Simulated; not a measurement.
The calculation used DFT PBE, scalar-relativistic, plane waves, PAW. All cells share a 420 eV cutoff and Γ-centred k meshes spaced at most about 0.3 Å⁻¹ (about 0.25 or finer for metals, 2π included). No spin polarisation in the final relaxations.

These are static total energies at zero pressure.

Two relaxed structures of Sb3S2:

A. Space group P4/mmm (No. 123), tetragonal, a = 5.775 Å, c = 4.758 Å. Around Sb on a site of symmetry mmm lie 2 Sb at 2.89 Å and 4 S at 3.20 Å; Sb on a site of symmetry 4/mmm is surrounded by 4 Sb at 2.89 Å; S has 1 S at 2.02 Å, 1 S at 2.74 Å and 4 Sb at 3.20 Å.

B. Space group P-4m2 (No. 115), tetragonal, a = 3.463 Å, c = 10.112 Å. Sb on a site of symmetry -4m2 has 4 S at 2.95 Å and 4 Sb at 3.46 Å; around Sb on a site of symmetry 2mm lie 4 S at 2.86 Å; around S lie 6 Sb at 2.86–2.95 Å.

Task: Which is lower in energy, and by how much?

Result: B is lower, by 211 meV/atom. A has space group P4/mmm (No. 123), 31.7 Å³/atom and no gap on its mesh; B has space group P-4m2 (No. 115), 24.3 Å³/atom and no gap. Counting S atoms around Sb (those within 1.25 times the shortest such distance or 1.15 times the sum of covalent radii, 1.27 where that leaves under three; the shortest distance is added where it exceeds 1.18 times the sum of covalent radii; a slash parts the counts of unlike sites), A has Sb 4 from 3.2 Å/8+8 from 4.3 Å and B has Sb 4/4 from 2.9 Å. A holds Sb–Sb nets (shortest 2.89 Å) and S–S pairs (shortest 2.02 Å); in B the shortest Sb–Sb distance is 3.43 Å and the shortest S–S distance is 3.46 Å. The denser one is the lower, and pressure would at first widen the difference. Even the lower one lies +0.20 eV/atom against the reference forms of the elements (uncorrected), so neither is stable at this level. Both come from invented guesses. A third cell relaxed alike, in R-3m, lies 99 meV/atom below the lower of the two.

Spin–orbit coupling, which can matter for Sb, is left out. In P4/mmm, P-4m2 an odd number of electrons in the primitive cell allows no gap without spin; a larger cell or a magnetic state could open one. Cells relaxed within their symmetry can be saddle points.

Run times: 3 of the runs behind this (PBE cell relaxation; inputs of 5 atoms) took 3.2 to 6.2 min of wall time each, on one thread of Arm Neoverse V2. Launch command: `dft run input.yaml --threads 1 --pin off --max-ram 2560MiB --backend cpu --events-out ev --progress --plain --runs-dir out`. The hosts were shared, so the times are rough. The program was a development build.
